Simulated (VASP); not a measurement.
# WS2 in VASP: single point with PBEsol+D3(BJ)

Aim: the single point of WS2 with PBEsol+D3(BJ).

Program: VASP 6.6.1. These are calculated values, not measurements. Logs are shortened: lines on timing, memory, paths and dates and some standing lists are left out, and cuts for length are marked.

**1. The structure**

The cell holds a slab with vacuum, 3 atoms: a = 3.151 Å, b = 3.151 Å, c = 21.340 Å, α = 90.00°, β = 90.00°, γ = 120.00°.

The cell was built by a generator and needn't be a form met in nature.

**2. Single point, PBEsol+D3(BJ)**

Contents of INCAR:

```
SYSTEM = WS2
PREC = Accurate
ENCUT = 520
EDIFF = 1E-6
ISMEAR = 0
SIGMA = 0.04
LREAL = .FALSE.
LASPH = .TRUE.
NELM = 100
ALGO = Fast
ISIF = 2
LWAVE = .FALSE.
LCHARG = .TRUE.
LDIPOL = .TRUE.
IDIPOL = 3
DIPOL = 0.5 0.5 0.422
GGA = PS
IVDW = 12
LELF = .TRUE.
LVHAR = .TRUE.
LVACPOTAV = .TRUE.
NBANDS = 20
```

Contents of KPOINTS:

```
regular mesh
0
G
  12 12 1
  0 0 0
```

Contents of POSCAR:

```
WS2
1.0
    3.1512655721      0.0000000000      0.0000000000
   -1.5756327861      2.7290760395      0.0000000000
    0.0000000000      0.0000000000     21.3400000000
S W
2 1
Direct
    0.6666666667      0.3333333333      0.3483206546
    0.6666666667      0.3333333333      0.4946859923
    0.3333333333      0.6666666667      0.4215109443
```

Potentials or basis: VASP PAW PBE potentials, release 64 (S, W_sv).

Started as:

```console
$ cat potpaw_PBE.64/S/POTCAR potpaw_PBE.64/W_sv/POTCAR > POTCAR
$ mpirun -np 1 vasp_std > vasp.out
```

OUTCAR:

```text
SYSTEM = WS2
   PREC = Accurate
   ENCUT = 520
   EDIFF = 1E-6
   ISMEAR = 0
   LREAL = .FALSE.
   LASPH = .TRUE.
   NELM = 100
   ISIF = 2
   GGA = PS
   IVDW = 12
 IVDW          = 12

 ion  position               nearest neighbor table
   1  0.667  0.333  0.348-   3 2.40   3 2.40   3 2.40
   2  0.667  0.333  0.495-   3 2.40   3 2.40   3 2.40
   3  0.333  0.667  0.422-   2 2.40   2 2.40   2 2.40   1 2.40   1 2.40   1 2.40

  LATTYP: Found a hexagonal cell.
 ALAT       =     3.1512655721
 C/A-ratio  =     6.7718824427

  Lattice vectors:

 A1 = (   3.1512655721,   0.0000000000,   0.0000000000)
 A2 = (  -1.5756327861,   2.7290760395,   0.0000000000)
 A3 = (   0.0000000000,   0.0000000000,  21.3400000000)

Analysis of symmetry for initial positions (statically):
=====================================================================
 Subroutine PRICEL returns:
 Original cell was already a primitive cell.

 Routine SETGRP: Setting up the symmetry group for a
 hexagonal supercell.

 Subroutine GETGRP returns: Found  6 space group operations
 (whereof  6 operations were pure point group operations)
 out of a pool of 24 trial point group operations.

The static configuration has the point symmetry C_3v.

Analysis of symmetry for dynamics (positions and initial velocities):
=====================================================================
 Subroutine PRICEL returns:
 Original cell was already a primitive cell.

 Routine SETGRP: Setting up the symmetry group for a
 hexagonal supercell.

 Subroutine GETGRP returns: Found  6 space group operations
 (whereof  6 operations were pure point group operations)
 out of a pool of 24 trial point group operations.

The dynamic configuration has the point symmetry C_3v.

 Subroutine INISYM returns: Found  6 space group operations
 (whereof  6 operations are pure point group operations),
 and found     1 'primitive' translations

----------------------------------------------------------------------------------------

                                     Primitive cell

  volume of cell :     183.5249

  direct lattice vectors                    reciprocal lattice vectors
     3.151265572  0.000000000  0.000000000     0.317332823  0.183212191  0.000000000
    -1.575632786  2.729076040  0.000000000     0.000000000  0.366424382  0.000000000
     0.000000000  0.000000000 21.340000000     0.000000000  0.000000000  0.046860356

  length of vectors
     3.151265572  3.151265572 21.340000000     0.366424382  0.366424382  0.046860356

  position of ions in fractional coordinates (direct lattice)
     0.666666667  0.333333333  0.348320655
     0.666666667  0.333333333  0.494685992
     0.333333333  0.666666667  0.421510944

  ion indices of the primitive-cell ions
   primitive index   ion index
                 1           1
                 2           2
                 3           3

----------------------------------------------------------------------------------------

 KPOINTS: regular mesh

Automatic generation of k-mesh.
 Grid dimensions read from file:
 generate k-points for:   12   12    1

 Generating k-lattice:

  Cartesian coordinates                     Fractional coordinates (reciprocal lattice)
     0.026444402  0.015267683  0.000000000     0.083333333  0.000000000  0.000000000
     0.000000000  0.030535365  0.000000000     0.000000000  0.083333333  0.000000000
     0.000000000  0.000000000  0.046860356     0.000000000  0.000000000  1.000000000

  Length of vectors
     0.030535365  0.030535365  0.046860356

  Shift w.r.t. Gamma in fractional coordinates (k-lattice)
     0.000000000  0.000000000  0.000000000

 Subroutine IBZKPT returns following result:
 ===========================================

 Found     19 irreducible k-points:

 Following reciprocal coordinates:
            Coordinates               Weight
  0.000000  0.000000  0.000000      1.000000
  0.083333  0.000000  0.000000      6.000000
  0.166667  0.000000  0.000000      6.000000
  0.250000  0.000000  0.000000      6.000000
  0.333333  0.000000  0.000000      6.000000
  0.416667  0.000000  0.000000      6.000000
[... 11 lines left out ...]
  0.333333  0.250000  0.000000     12.000000
  0.333333  0.333333  0.000000      2.000000
   k-points           NKPTS =     19   k-points in BZ     NKDIM =     19   number of bands    NBANDS=     20
   number of dos      NEDOS =    301   number of ions     NIONS =      3
   total plane-waves  NPLWV =  92160
   dimension x,y,z NGX =    24 NGY =   24 NGZ =  160
   dimension x,y,z NGXF=    48 NGYF=   48 NGZF=  320
   ions per type =               2   1
   NGX,Y,Z   is equivalent  to a cutoff of  12.66, 12.66, 12.46 a.u.
   NGXF,Y,Z  is equivalent  to a cutoff of  25.32, 25.32, 24.93 a.u.
 SYSTEM =  WS2
   PREC   = accura    normal or accurate (medium, high low for compatibility)
   ISTART =      0    job   : 0-new  1-cont  2-samecut
   ICHARG =      2    charge: 1-file 2-atom 10-const
   ISPIN  =      1    spin polarized calculation?
   LNONCOLLINEAR =      F non collinear calculations
   LSORBIT =      F    spin-orbit coupling
   LASPH  =      T    aspherical Exc in radial PAW
   ENCUT  =  520.0 eV  38.22 Ry    6.18 a.u.   5.86  5.86 39.68*2*pi/ulx,y,z
   NELM   =    100;   NELMIN=  2; NELMDL= -5     # of ELM steps
   EDIFF  = 0.1E-05   stopping-criterion for ELM
   LREAL  =      F    real-space projection
   EDIFFG = 0.1E-04   stopping-criterion for IOM
   NSW    =      0    number of steps for IOM
   IBRION =     -1    ionic relax: 0-MD 1-quasi-New 2-CG
   NFREE  =      0    steps in history (QN), initial steepest desc. (CG)
   ISIF   =      2    stress and relaxation
   ISYM   =      2    0-nonsym 1-usesym 2-fastsym
   POTIM  = 0.5000    time-step for ionic-motion
   TEBEG  =    0.0;   TEEND  =   0.0 temperature during run
   PSTRESS=    0.0 pullay stress
   NELECT =      26.0000    total number of electrons
   NUPDOWN=      -1.0000    fix difference up-down
   EMIN   =  10.00;   EMAX   =-10.00  energy-range for DOS
   EFERMI =   0.00;   METHOD = LEGACY
   ISMEAR =     0;   SIGMA  =   0.04  broadening in eV -4-tet -1-fermi 0-gaus
   EFERMI_NEDOS =   21; number of points for ismear=-14 and -15
   IALGO  =     68    algorithm
   IMIX   =      4    mixing-type and parameters
     AMIX     =   0.40;   BMIX     =  1.00
     AMIX_MAG =   1.60;   BMIX_MAG =  1.00
  volume/ion in A,a.u.               =      61.17       412.83
  Fermi-wavevector in a.u.,A,eV,Ry     =   0.853429  1.612748  9.909691  0.728342
  Thomas-Fermi vector in A             =   1.969871
   LORBIT       =      0    0 simple, 1 ext, 2 COOP (PROOUT), +10 PAW based schemes
   GGA     = PS    functional components
   LHFCALC =     F    Hartree Fock is set to
   AEXX    =    0.0000 exact exchange contribution
   IVDW    =    12    specifies the selected vdW correction
   LEPSILON=     F    determine dielectric tensor
   LRPA    =     F    only Hartree local field effects (RPA)
 non-spin polarized calculation
 RMM-DIIS sequential band-by-band and
 Gauss-broadening in eV      SIGMA  =   0.04
  energy-cutoff  :      520.00
  volume of cell :      183.52
 maximum number of plane-waves:      4986
 NGX is ok and might be reduce to    24
   NGX = 11   NGY = 11   NGZ = 79

 dipolmoment           0.000000      0.000000     -0.000003 electrons x Angstroem

 number of electron      25.9999996 magnetization

 dipolmoment           0.000000      0.000000      0.000011 electrons x Angstroem

 Free energy of the ion-electron system (eV)
  ---------------------------------------------------
  ext. energy  EPLUGINS =         0.00000000
  ---------------------------------------------------
  free energy    TOTEN  =       -25.24806806 eV

  energy without entropy =      -25.24806806  energy(sigma->0) =      -25.24806806

 E-fermi :  -1.9244     XC(G=0):  -3.6788

 val. band max:       -2.1076359010   @ k =   0.3333   0.3333   0.0000
 cond. band min:      -0.2006538390   @ k =   0.3333   0.3333   0.0000
 fundamental gap:      1.9069820620
 Fermi energy:        -1.9243536892

 k-point     1 :       0.0000    0.0000    0.0000
  band No.  band energies     occupation
      1     -76.0119      2.00000
      2     -40.2875      2.00000
      3     -40.1003      2.00000
      4     -40.1003      2.00000
      5     -16.9909      2.00000
      6     -15.2820      2.00000
[... 12 lines left out ...]
     19       3.3566      0.00000
     20       3.5177      0.00000

 k-point     2 :       0.0833    0.0000    0.0000
  band No.  band energies     occupation
      1     -76.0106      2.00000
      2     -40.2828      2.00000
      3     -40.1260      2.00000
      4     -40.1062      2.00000
      5     -16.8703      2.00000
      6     -15.2383      2.00000
[... 12 lines left out ...]
     19       3.4973      0.00000
     20       3.8669      0.00000

 k-point     3 :       0.1667    0.0000    0.0000
  band No.  band energies     occupation
      1     -76.0070      2.00000
      2     -40.2701      2.00000
      3     -40.1958      2.00000
      4     -40.1225      2.00000
      5     -16.5267      2.00000
      6     -15.1140      2.00000
[... 12 lines left out ...]
     19       3.9045      0.00000
     20       4.5496      0.00000

 k-point     4 :       0.2500    0.0000    0.0000
  band No.  band energies     occupation
      1     -76.0022      2.00000
      2     -40.2898      2.00000
      3     -40.2526      2.00000
      4     -40.1445      2.00000
      5     -16.0152      2.00000
      6     -14.9311      2.00000
[... 314 lines left out ...]
 k-point    18 :       0.3333    0.2500    0.0000
  band No.  band energies     occupation
      1     -75.9906      2.00000
      2     -40.4093      2.00000
      3     -40.2971      2.00000
      4     -40.2111      2.00000
      5     -14.4956      2.00000
      6     -14.3679      2.00000
[... 12 lines left out ...]
     19       5.7245      0.00000
     20       7.0835      0.00000

 k-point    19 :       0.3333    0.3333    0.0000
  band No.  band energies     occupation
      1     -75.9899      2.00000
      2     -40.3798      2.00000
      3     -40.3422      2.00000
      4     -40.2088      2.00000
      5     -14.3954      2.00000
      6     -14.3225      2.00000
[... 12 lines left out ...]
     19       5.0729      0.00000
     20       7.2715      0.00000

------------------------ aborting loop because EDIFF is reached ----------------------------------------

 Edisp (eV)   -0.74506

 E8    (eV) :    -0.5018

  FORCE on cell =-STRESS in cart. coord.  units (eV):
  Direction    XX          YY          ZZ          XY          YZ          ZX
  --------------------------------------------------------------------------------------
  -------------------------------------------------------------------------------------
  Total      -0.82172    -0.82172     0.07568     0.00000     0.00000    -0.00000
  in kB      -7.17361    -7.17361     0.66067     0.00000     0.00000    -0.00000
  external pressure =       -4.56 kB  Pullay stress =        0.00 kB

 VOLUME and BASIS-vectors are now :
 -----------------------------------------------------------------------------
  energy-cutoff  :      520.00
  volume of cell :      183.52
      direct lattice vectors                 reciprocal lattice vectors
     3.151265572  0.000000000  0.000000000     0.317332823  0.183212191  0.000000000
    -1.575632786  2.729076040  0.000000000     0.000000000  0.366424382  0.000000000
     0.000000000  0.000000000 21.340000000     0.000000000  0.000000000  0.046860356

 POSITION                                       TOTAL-FORCE (eV/Angst)
 -----------------------------------------------------------------------------------
      1.57563      0.90969      7.43316        -0.000000     -0.000000     -0.031534
      1.57563      0.90969     10.55660        -0.000000      0.000000      0.037057
     -0.00000      1.81938      8.99504         0.000000     -0.000000     -0.005523
 -----------------------------------------------------------------------------------
    total drift:                               -0.000000      0.000000      0.000091

  FREE ENERGIE OF THE ION-ELECTRON SYSTEM (eV)
  ---------------------------------------------------
  free  energy   TOTEN  =       -25.9931310552 eV

  energy  without entropy=      -25.9931310552  energy(sigma->0) =      -25.99313106

 vacuum level on the upper side and lower side of the slab         3.612         3.612
```

It took 75 s on 1 thread of Intel Xeon Platinum 8488C (Sapphire Rapids), shared host; peak memory 0.32 GiB.

Results:

| Property | Result |
| --- | --- |
| Free energy | -25.9931 eV |
| Largest force | 0.037 eV/Å |
| Band gap on the k mesh | 1.91 eV, direct |
| Dispersion energy per atom | -0.248 eV |
| Ionisation potential of the upper face | 5.72 eV |

Forces on the atoms (eV/Å):
```
S    0.000  0.000 -0.032
S    0.000  0.000  0.037
W    0.000  0.000 -0.006
```

Caveat: the PAW data sets were made with another functional, which shifts forces and pressure a little; spin-orbit coupling is left out, which moves the levels of the heavy elements.
